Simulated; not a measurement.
LuSb (honeycomb monolayer) was relaxed with 5 functionals in a plane-wave code, cell and atoms free, the symmetry of the start kept (meshes: PBE 6×6×1, r2SCAN 6×6×1, PBEsol 6×6×1, LDA 6×6×1, HSE06 6×6×1). No spin polarisation and no zero-point or thermal motion; the cell was built from a prototype and may be hypothetical.

The HSE06 result:
```xyz
2
Lattice="4.9666 0.0000 0.0000 -2.4833 4.3012 0.0000 0.0000 0.0000 24.6000" Properties=species:S:1:pos:R:3 pbc="T T F"
Lu    0.0000    2.8675    8.2000
Sb    2.4833    1.4337    8.2000
```
Periodic in the plane only; c spans the vacuum.

The sheet's in-plane cell has a = 4.967 Å, b = 4.967 Å (γ = 120.0°), and its outermost atoms lie 0.00 Å apart along the normal. Around Lu lie 3 Sb at 2.87 Å; around Sb lie 3 Lu at 2.87 Å.

(1) How does the cell change with LDA?

(2) How does the cell change with PBE?

(3) Held at the r2SCAN cell, what mean stress do LDA and PBE find, and does its sign point to their own minimum?

Answers

(1) a = 4.867 Å; the area differs by -4.0 % from HSE06's. Lu has 3 Sb at 2.81 Å; Sb has 3 Lu at 2.81 Å.

(2) a = 4.978 Å; the area differs by +0.5 % from HSE06's. Lu is surrounded by 3 Sb at 2.87 Å; Sb is surrounded by 3 Lu at 2.87 Å.

(3) Yes. LDA -1.05 N/m, and its relaxed area is -3.4 % from r2SCAN's; PBE +0.34 N/m, and its relaxed area is +1.1 % from r2SCAN's. Compression counts positive, so a positive stress asks for a larger cell.

Time and hardware: 7 timed runs behind this (inputs of 2 atoms) took 4.9 s to 1.8 min of wall time each (median 15 s), on 2 threads of AMD EPYC 7R13 (Zen 3), plus one NVIDIA H100 GPU for 5 of the runs. For example: LDA single point, 4.9 s on 2 threads; HSE06 relaxation, 1.8 min on one NVIDIA H100 GPU, with 2 threads. Each time covers all that its run computed. The hosts were shared, so the times are rough. The program was a development build.
